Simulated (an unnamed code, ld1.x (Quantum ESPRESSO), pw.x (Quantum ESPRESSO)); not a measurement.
# Nb: does the TM potential hold in the solid?

Nb, norm-conserving Troullier–Martins (Kleinman–Bylander form), made with ld1.x (Quantum ESPRESSO) 7.5 (PBEsol, scalar-relativistic). Core [Kr], reference 4d4 5s1 5p0. Waves: 5p (bound, empty): rc 4.20 bohr; 4d (bound): rc 1.45 bohr; 5s (bound): rc 2.25 bohr. Local part: the s channel. Core correction: Bessel-smoothed model core inside 0.80 bohr.

Crystal test: sc Nb in pw.x 7.5, no spin, 12³ k-points, Fermi–Dirac smearing 0.01 Ry, cutoffs 70/280 Ry. The reference is all-electron LAPW (unnamed code) with the same functional, mesh and smearing; V0 and B0 come from Birch–Murnaghan fits to the pressures at five volumes. Errors are pseudo minus all-electron; Δ is the rms difference of the E(V) curves that follow from these fits, minima aligned, over ±6 % about the mean V0. Mesh and smearing are coarse, so the numbers serve the comparison and aren't converged zero-temperature values; the lattice is a test structure that the element need not adopt.

All-electron: a0 = 2.687 Å (V0 = 19.39 Å³/atom), B0 = 142.4 GPa.

Task: How far does the potential miss the all-electron equation of state?

Result: mean pressure error (GPa): +4.09; a0 (Å): 2.711; a0 error (%): +0.89; B0 error (%): -1.8; Δ (meV/atom): 16.2. The largest radius (4.20 bohr) exceeds half the bond length (2.53 bohr), so the spheres overlap, which is one possible source of error among others. This is a poor potential for the solid. Atomic configuration tests: 1 of 7 tests not solved or not reliable. The logarithmic derivative shows an extra or strongly shifted pseudo pole above the reference energy (s near 1.32 Ry).

| V (Å³/atom) | P all-electron (GPa) | P pseudo (GPa) |
| --- | --- | --- |
| 18.214 | 10.06 | 14.81 |
| 18.694 | 5.59 | 9.99 |
| 19.173 | 1.63 | 5.70 |
| 19.652 | -1.87 | 1.91 |
| 20.132 | -4.97 | -1.49 |

Task: At the middle volume, how do free energy and pressure move when the wave cutoff is lowered (ecutrho kept at four times it)?

Result:

| cutoff (Ry) | shift of F (meV/atom) | shift of P (GPa) |
| --- | --- | --- |
| 32 | +250.9 | -10.20 |
| 42 | +61.1 | -1.02 |
| 56 | +0.9 | -0.38 |

The run at the middle volume (84 k-points, 7 iterations) took about 8.7 s on one core of a shared host (Neoverse-V1, 32 threads, 247 GiB, load 13).
